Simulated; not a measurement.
The calculation used an electronic-structure code, DFT PBE, scalar-relativistic, plane waves, PAW. All cells share a 420 eV cutoff and Γ-centred k meshes spaced about 0.3 Å⁻¹ or finer (0.25 for metals, 2π included). No spin polarisation.

Relaxed structures of Si₃Bi₂Te₂, with energies over the first row. Coordination counts Bi or Si atoms around Te (for each partner element, those within 1.25 times its shortest distance or 1.15 times the sum of covalent radii, where it is the nearest in units of that sum or under 1.3; the shortest distance is added where it exceeds 1.18 times the sum of covalent radii).

```json
{"#": "1", "form": "R-3m", "sites": "Si 3a, 6c; Bi 6c; Te 6c", "V (Å³/atom)": "25.9", "coordination": "Te 3", "ΔE (meV/atom)": "0"}
{"#": "2", "form": "P-6m2", "sites": "Si 2g, 1a; Bi 2i; Te 2h", "V (Å³/atom)": "28.7", "coordination": "Te 6 from 3.0 Å", "ΔE (meV/atom)": "94"}
```

A further structure, relaxed alike:

```xyz
7
Lattice="4.0375 0.0000 0.0000 -2.0188 3.4966 0.0000 0.0000 0.0000 14.9327" Properties=species:S:1:pos:R:3 pbc="T T T"
Si    0.0000    0.0000    6.3078
Si    0.0000    0.0000    8.6249
Si    0.0000    0.0000    0.0000
Bi    0.0000    2.3311    9.9709
Bi    2.0188    1.1655    4.9618
Te    0.0000    2.3311    1.5482
Te    2.0188    1.1655   13.3845
```

**Question.** Where does it fall in the ranking, and at what energy?

**Answer.** It is the lowest, 17 meV/atom below row 1, with space group P-3m1 (No. 164) and 30.1 Å³/atom. Counting Bi or Si atoms around Te, this cell and row 1 both have Te 3. This cell holds Si–Si pairs (shortest 2.32 Å); row 1 holds Si–Si nets (shortest 2.49 Å). Si on a site of symmetry 3m has 1 Si at 2.32 Å and 3 Bi at 2.69 Å; Si on a site of symmetry -3m has 6 Te at 2.80 Å; around Bi lie 3 Si at 2.69 Å; Te has 3 Si at 2.80 Å.

Even the lowest cell shown lies +0.19 eV/atom against the elements' standard structures at this level. The k mesh leaves some 4 meV/atom of noise in the energy of each metallic cell. Weakly bound directions are ill-defined at this level, which has no dispersion term (P-3m1, R-3m), and this can change margins and order among such cells. Spin–orbit coupling, which can matter for Bi and Te, is left out. With atoms moved at random, the further cell came back. Row 1 and row 2 had no clear such test and can be saddle points. Some types were kept out of the candidates beforehand, so the set may lack a known form.

Wall time of the runs, where recorded: PBE cell relaxation (3 runs, 7 atoms), 2.6 to 13 min each on one thread; PBE phonon run, 8.4 min on 3 threads. They ran on Intel Xeon Platinum 8488C (Sapphire Rapids). Launch command of the longest: `dft run input.yaml --threads 1 --pin off --max-ram 2560MiB --backend cpu --events-out ev --progress --plain --runs-dir out`. Each time covers all that its run computed. The hosts were shared with other jobs. The program was a development build.
